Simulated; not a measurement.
# NaFeO2-type RbScS2

Computed with an electronic-structure code (plane waves, PAW, 420 eV cutoff): PBEsol, scalar-relativistic, no spin polarisation, 10×10×10 k-mesh. The datasets are the program's generated set soft_2.

```
Rb Sc S
1.0
     1.90337    1.09891    7.48752
    -1.90337    1.09891    7.48752
     0.00000   -2.19782    7.48752
Rb Sc S
1 1 2
Cartesian
  0.0000 0.0000 11.2313
  0.0000 0.0000 0.0000
  0.0000 0.0000 6.1046
  0.0000 0.0000 16.3580
```

The start was a prototype's sites filled with these elements; the Crystallography Open Database holds the compound in this structure.

(1) Sketch the imaginary part of the dielectric function for independent particles (no excitons, no local fields), averaged over directions.

Answer:

(1) On a grid of 0.25 eV up to 12 eV it peaks at 3.00 eV with ε2 = 9.0; the gap on the mesh is 1.62 eV, and the smallest direct one, where absorption can begin, 2.44 eV.
ħω (eV), ε2 and a bar:
```
     0.00       0.00 
     0.50       0.00 
     1.00       0.00 
     1.50       0.00 
     2.00       0.00 
     2.50       2.10 #######
     3.00       8.95 ##############################
     3.50       3.93 #############
     4.00       3.88 #############
     4.50       6.91 #######################
     5.00       7.29 ########################
     5.50       6.60 ######################
     6.00       5.56 ###################
     6.50       3.89 #############
     7.00       3.11 ##########
     7.50       6.25 #####################
     8.00       4.35 ###############
     8.50       3.31 ###########
     9.00       3.35 ###########
     9.50       2.75 #########
    10.00       2.65 #########
    10.50       2.36 ########
    11.00       2.15 #######
    11.50       2.14 #######
    12.00       2.01 #######
```

Semilocal functionals make the gap too small and so ε∞ somewhat too large.

The PBEsol single point behind this (4 atoms in its input) took 31 s (wall time) on 4 threads of Arm Neoverse V2, with a peak memory of 1.7 GiB. Command: `dft run input.yaml --threads 4 --pin off --max-ram 8192MiB --backend cpu --events-out ev --progress --plain --runs-dir out`. The host was shared with other jobs. The program was a development build.
